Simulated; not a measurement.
**Be$_{2}$CdO$_{3}$ (Cmc2_1) at 2 levels of theory**

One geometry, relaxed with PBE; plane waves with PAW potentials, scalar-relativistic. No spin polarisation. Gaps are the least over mesh and band path; pressure is positive in compression.

```
Be Cd O
1.0
     4.54691   -2.59492    0.00000
     4.54691    2.59492    0.00000
     0.00000    0.00000    4.72717
Be Cd O
4 2 6
Direct
  0.47475 0.16558 0.49643
  0.16558 0.47475 0.99643
  0.52525 0.83442 0.99643
  0.83442 0.52525 0.49643
  0.18880 0.81120 0.51296
  0.81120 0.18880 0.01296
  0.15920 0.41913 0.64741
  0.58087 0.84080 0.64741
  0.74691 0.25309 0.53966
  0.41913 0.15920 0.14741
  0.84080 0.58087 0.14741
  0.25309 0.74691 0.03966
```

```tsv
level	cutoff (eV)	k mesh	gap (eV)	pressure (GPa)
PBE	420	6×6×6	1.99	0.0
```

Question: What comes out on the same cell with r2SCAN?

Answer:
| level | cutoff (eV) | k mesh | gap (eV) | pressure (GPa) |
| --- | --- | --- | --- | --- |
| r2SCAN | 500 | 6×6×6 | 2.47 | -5.0 |

The structure comes from a proposed guess; another structure or a mixture of phases may lie lower.

Wall times with 12 atoms in the input, where recorded: PBE cell relaxation (2 runs), 56 s to 2 min each; PBE single point, 2.5 min; r2SCAN single point, 4.4 min. They ran on one thread of Intel Xeon Platinum 8259CL (Skylake/Cascade Lake). Each time covers all that its run computed. The hosts were shared with other jobs. The program was a development build.
